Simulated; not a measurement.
The calculation used DFT PBE, scalar-relativistic, plane waves, PAW. All cells share a 420 eV cutoff and Γ-centred k meshes spaced at most about 0.3 Å⁻¹ (about 0.25 or finer for metals, 2π included). No spin polarisation.

Each guess is relaxed in cell and atoms at zero pressure, on a coarse mesh first where it starts far from rest and then on a converged one. The steps can't lower the symmetry of the start, but it can rise. Energies are static (0 K, no zero-point motion).

Two unrelaxed guesses for Si₂IrPd₂:

A.

```xyz
5
Lattice="4.4092 0.0000 0.0000 0.0000 4.4092 0.0000 0.0000 0.0000 4.6809" Properties=species:S:1:pos:R:3 pbc="T T T"
Si    0.0000    2.2046    2.3404
Si    2.2046    0.0000    2.3404
Pd    0.0000    0.0000    3.4913
Pd    0.0000    0.0000    1.1896
Ir    2.2046    2.2046    0.0000
```

B.

```xyz
5
Lattice="3.9154 0.0000 0.0000 0.0000 3.9154 0.0000 0.0000 0.0000 5.3111" Properties=species:S:1:pos:R:3 pbc="T T T"
Si    0.0000    1.9577    2.6555
Si    1.9577    0.0000    2.6555
Pd    1.9577    1.9577    1.2747
Pd    1.9577    1.9577    4.0364
Ir    0.0000    0.0000    0.0000
```

Problem. Which guess leads to the lower structure, and by how much?

Solution. Both fall into one structure. A: P4/mmm at 18.2 Å³/atom → P4/mmm at 15.5 Å³/atom; B: P4/mmm at 16.3 Å³/atom → P4/mmm at 15.5 Å³/atom. Conventional cell: a = 3.805 Å, c = 5.347 Å. Si is surrounded by 4 Pd at 2.37 Å, 4 Si at 2.69 Å and 4 Ir at 3.28 Å; around Pd lie 4 Si at 2.37 Å, 1 Pd at 2.51 Å, 1 Pd at 2.83 Å and 4 Ir at 2.97 Å; Ir has 8 Pd at 2.97 Å and 8 Si at 3.28 Å.

```cif
data_structure
_symmetry_space_group_name_H-M 'P4/mmm'
_symmetry_Int_Tables_number 123
_cell_length_a 3.8045
_cell_length_b 3.8045
_cell_length_c 5.3467
_cell_angle_alpha 90.000
_cell_angle_beta 90.000
_cell_angle_gamma 90.000
_cell_volume 77.39
loop_
_atom_site_label
_atom_site_type_symbol
_atom_site_symmetry_multiplicity
_atom_site_Wyckoff_symbol
_atom_site_fract_x
_atom_site_fract_y
_atom_site_fract_z
_atom_site_occupancy
Si1 Si 2 e 0.00000 0.50000 0.50000 1
Pd1 Pd 2 h 0.50000 0.50000 0.23491 1
Ir1 Ir 1 a 0.00000 0.00000 0.00000 1
```

Ends held by symmetry can be saddle points. This end isn't the lowest form computed: that has space group P-3m1 (No. 164) and lies 0.75 eV/atom below it. Even the lowest of the cells shown lies +0.27 eV/atom against the elements. Spin–orbit coupling, which can matter for Ir, is left out. Some candidate types were left out of the draw beforehand, so a known form may be missing.
